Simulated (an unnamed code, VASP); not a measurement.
# BN: VASP beside the unnamed code

```
CELL_PARAMETERS angstrom
2.50007 0.00000 0.00000
-1.25003 2.16512 0.00000
0.00000 0.00000 28.00000
ATOMIC_POSITIONS crystal
B 0.33333 0.66667 0.50000
N 0.66667 0.33333 0.50000
```

The cell was built by a generator and needn't be a form met in nature.

Alike in both runs: functional r2SCAN; k mesh 9 × 9 × 1; occupations gaussian, width 0.1 eV; no spin polarisation.

The unnamed code relaxed the structure, and its values are those at the end. VASP's run is a single point on that final structure, the one shown.

|  | VASP | unnamed code |
| --- | --- | --- |
| version | VASP 6.6.1 | unnamed code |
| potentials or method | VASP PAW PBE potentials, release 64 (B, N) | scalar-relativistic, plane waves, PAW |
| plane-wave cutoff (eV) | 520 | 500 |
| valence electrons in the cell | 8 | 8 |

VASP gave:

| Property | Result |
| --- | --- |
| gap on the k mesh at the Fermi level (eV) | 5.26 |
| least direct gap on the mesh (eV) | 5.43 |

**Question.** Estimate the unnamed code's values.

**Answer.** gap on the k mesh at the Fermi level (eV): 5.27; least direct gap on the mesh (eV): 5.37.

Caveats: the PAW data sets were made with another functional, which shifts forces and pressure a little (VASP). r2SCAN opens gaps a little over a GGA but as a rule still falls short of measured ones.

Time and hardware:

|  | VASP | unnamed code |
| --- | --- | --- |
| wall time | not given | 17 s |
| run on | 1 core | 4 threads |
| processor | Intel Xeon Platinum 8488C (Sapphire Rapids) | Arm Neoverse V1 |
| launch command | `mpirun -np 1 vasp_std > vasp.out` | `dft run input.yaml --threads 4 --pin off --max-ram 12288MiB --backend cpu --events-out ev --progress --plain --runs-dir out` |

Each run was timed once on a host shared with other jobs, which can slow it. The unnamed code's time covers its whole relaxation, of 7 steps. The unnamed code was a development build. These times show the scale of the cost.
